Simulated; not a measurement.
What settings do to one calculation: (001) superlattice of 6 and 6 atomic planes of zincblende InP and GaP, in-plane a of InP, 12 atoms

unnamed code (PAW, plane waves), atoms fixed. The base input:

```yaml
crystal:
  lattice:
    - [2.939005, 2.939005, 0.000000]
    - [-2.939005, 2.939005, 0.000000]
    - [0.000000, 0.000000, 16.480284]
  atoms:
    - { symbol: In, position: [0.047518, 0.013913, 0.988219] }
    - { symbol: In, position: [0.974424, 0.000218, 0.356980] }
    - { symbol: In, position: [0.485729, 0.526182, 0.190263] }
    - { symbol: Ga, position: [0.993993, 0.965031, 0.696276] }
    - { symbol: Ga, position: [0.509190, 0.512853, 0.542978] }
    - { symbol: Ga, position: [0.486913, 0.507452, 0.857778] }
    - { symbol: P, position: [0.501603, 0.033901, 0.090645] }
    - { symbol: P, position: [0.536742, 0.990794, 0.445191] }
    - { symbol: P, position: [0.490277, 0.986566, 0.767586] }
    - { symbol: P, position: [0.017079, 0.473602, 0.263790] }
    - { symbol: P, position: [0.014929, 0.480243, 0.618332] }
    - { symbol: P, position: [0.025828, 0.509988, 0.921874] }
kpoints:
  mp_grid: { grid: [4, 4, 1] }
hamiltonian:
  xc: pbesol
scf:
  occupations: { method: fermi_dirac, width: 0.01 }
output:
  forces: true
  eigenvalues: true
  stress: true
  populations: true
```

Command:

```sh
dft run in.yaml --threads 7 --pin off --max-ram 13300MiB --runs-dir r --events-out ev --progress --plain
```

It converged in 9 iterations and 3.1 s of wall time on 7 threads of a Neoverse-V2 processor, on a host shared with other runs; peak host memory 1.1 GiB; largest force component 3.45 eV/Å, pressure -0.77 GPa. The cutoff was the default, 420 eV. The base isn't a converged reference: it has few k points, and its atoms are unrelaxed. Each run below changes the keys shown and caps the iterations.

```
run                                                                 changed     ending  iterations  free energy less the base (meV per atom)  rms change of forces (eV/Å)  change of pressure (GPa)  wall time (s, shared host)
  1         occupations fixed, accuracy high, n_extra_bands 4, max_iter 100  converged          14                                       0.1                        0.013                      0.00                     2.9 CPU
  2                        mixing algorithm msr1, width 2.0 eV, max_iter 60  converged          11                                   -2587.2                        0.805                     14.73                     7.5 CPU
  3                                             max_iter 60, total_charge 1  converged          12                                other zero                        0.256                      0.54                       3 CPU
  4                                                             max_iter 90  converged           9                                       0.0                        0.000                      0.00                     2.6 CPU
  5                         max_iter 60, k points a 2×2×1 mesh centred on Γ  converged          16                                     251.9                        0.128                      1.77                     1.2 CPU
  6                           mixing beta 0.03, ecutwfc 300 eV, max_iter 80  converged          12                                      67.4                        0.009                      0.07                     1.9 CPU
  7  mixing algorithm linear, accuracy high, occupations fixed, max_iter 70    refused           –                                         –                            –                         –                           –
  8                       accuracy high, xc hf, ecutwfc 400 eV, max_iter 90  converged          49                                other zero                        0.700                      4.05                     110 CPU
```

«Other zero»: another functional, charge or dispersion term moves the zero of energy, so the difference says nothing of accuracy.

Runs with exact exchange count the iterations of all their loops.

Task: Which changes leave the result alone, and which of the same physical model moves the forces most?

Result: The forces move by under 0.002 eV/Å in run 4. Run 2 (mixing algorithm msr1, width 2.0 eV, max_iter 60) moves them most among the runs with the same functional, charge and dispersion term, by 0.805 eV/Å.

Task: Why did some runs give no result?

Result: - run 7: YAML parse error: error: line 27 column 24: unknown variant `linear`, expected one of auto, anderson, broyden, msr1
